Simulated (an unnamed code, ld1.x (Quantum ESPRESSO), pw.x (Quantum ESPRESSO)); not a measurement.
From atom to crystal: TM potential for N

| Quantity | Value |
| --- | --- |
| Element | N |
| Generator | ld1.x (Quantum ESPRESSO) 7.5 |
| Type | norm-conserving Troullier–Martins (Kleinman–Bylander form) |
| Functional | PBE |
| Relativity | scalar-relativistic |
| Frozen core | [He] |
| Valence charge | 5 |
| Reference configuration | 2s2 2p3 |
| Partial waves | 2s (bound): rc 0.95 bohr; 2p (bound): rc 1.85 bohr |
| Local potential | all-electron potential smoothed inside 0.95 bohr (lloc = -1) |
| Core correction | Bessel-smoothed model core inside 0.75 bohr |

Atomic tests: cutoffs needed: 50 Ry and 140 Ry (the cutoffs (Ry, on a coarse ladder) from which the occupation-weighted sum of valence levels, in a spherical-Bessel basis at the reference potential, stays within 10 and 1 mRy of its value at 400 Ry); ghost test: no extra level below or beside the all-electron valence levels (s, p, d, f tested) (spherical-Bessel basis up to 400 Ry, 20 bohr box); largest excitation error: +2067 meV (all-electron minus pseudo) for 2s1 2p0, out of 7 test configurations.

Crystal test: fcc N in pw.x 7.5, no spin, 18³ k-points, Fermi–Dirac smearing 0.01 Ry, cutoffs 170/680 Ry. The reference is all-electron LAPW (unnamed code) with the same functional, mesh and smearing; V0 and B0 come from Birch–Murnaghan fits to the pressures at five volumes. Errors are pseudo minus all-electron; Δ is the rms difference of the E(V) curves that follow from these fits, minima aligned, over ±6 % about the mean V0. Mesh and smearing are coarse, so the numbers serve the comparison and aren't converged zero-temperature values; the lattice is a test structure that the element need not adopt. Spin polarisation is left out.

All-electron: a0 = 3.123 Å (V0 = 7.61 Å³/atom), B0 = 177.0 GPa.

Task: How far does the potential miss the all-electron equation of state?

Result: mean pressure error (GPa): +1.19; a0 (Å): 3.130; a0 error (%): +0.22; B0 error (%): -0.8; Δ (meV/atom): 1.9.

```json
{"V (Å³/atom)": "7.222", "P all-electron (GPa)": "10.44", "P pseudo (GPa)": "11.82"}
{"V (Å³/atom)": "7.412", "P all-electron (GPa)": "5.03", "P pseudo (GPa)": "6.30"}
{"V (Å³/atom)": "7.602", "P all-electron (GPa)": "0.28", "P pseudo (GPa)": "1.45"}
{"V (Å³/atom)": "7.792", "P all-electron (GPa)": "-3.90", "P pseudo (GPa)": "-2.80"}
{"V (Å³/atom)": "7.982", "P all-electron (GPa)": "-7.58", "P pseudo (GPa)": "-6.56"}
```

Task: At the middle volume, how do free energy and pressure move when the wave cutoff is lowered (ecutrho kept at four times it)?

Result:

```
cutoff (Ry)  shift of F (meV/atom)  shift of P (GPa)
         76                  +72.0             -0.30
        102                  +42.5             -2.13
        136                   +6.1             -0.92
```

Input at the middle volume:

```
&control
  calculation='scf', prefix='x', pseudo_dir='./', outdir='./tmp', tstress=.true., disk_io='low'
/
&system
  ibrav=0, nat=1, ntyp=1, ecutwfc=170, ecutrho=680, nbnd=9,
  occupations='smearing', smearing='fd', degauss=0.01
/
&electrons
  conv_thr=1e-09, mixing_beta=0.4, electron_maxstep=70
/
ATOMIC_SPECIES
N 1.0 N.UPF
CELL_PARAMETERS angstrom
  0.00000000 1.56062762 1.56062762
  1.56062762 0.00000000 1.56062762
  1.56062762 1.56062762 0.00000000
ATOMIC_POSITIONS crystal
N 0.0000 0.0000 0.0000
K_POINTS automatic
18 18 18 0 0 0
```

```bash
pw.x < N.scf.in > N.scf.out
```

Lines of the output:

```
Message from routine setup:
     using ibrav=0 with symmetry is DISCOURAGED, use correct ibrav instead
     lattice parameter (alat)  =       4.1707  a.u.
     unit-cell volume          =      51.3008 (a.u.)^3
     number of electrons       =         5.00
     number of Kohn-Sham states=            9
     kinetic-energy cutoff     =     170.0000  Ry
     charge density cutoff     =     680.0000  Ry
     scf convergence threshold =      1.0E-09
     Exchange-correlation= PBE
     number of k points=   195  Fermi-Dirac smearing, width (Ry)=  0.0100
     iteration #  1     ecut=   170.00 Ry     beta= 0.40
     total energy              =     -19.79944932 Ry
     estimated scf accuracy    <       0.00033105 Ry
     iteration #  2     ecut=   170.00 Ry     beta= 0.40
     total energy              =     -19.79945966 Ry
     estimated scf accuracy    <       0.00007782 Ry
     iteration #  3     ecut=   170.00 Ry     beta= 0.40
     total energy              =     -19.79947070 Ry
     estimated scf accuracy    <       0.00000295 Ry
     iteration #  4     ecut=   170.00 Ry     beta= 0.40
     the Fermi energy is     8.3134 ev
!    total energy              =     -19.79947095 Ry
     estimated scf accuracy    <          8.5E-10 Ry
     smearing contrib. (-TS)   =      -0.00317660 Ry
     The total energy is F=E-TS. E is the sum of the following terms:
     one-electron contribution =       3.08155036 Ry
     hartree contribution      =       1.67013715 Ry
     xc contribution           =      -5.11505874 Ry
     ewald contribution        =     -19.43292312 Ry
     convergence has been achieved in   4 iterations
          total   stress  (Ry/bohr**3)                   (kbar)     P=       14.53
```

The run at the middle volume (195 k-points, 4 iterations) took about 26 s on one core of a shared host (Neoverse-V1, 32 threads, 247 GiB, load 10).
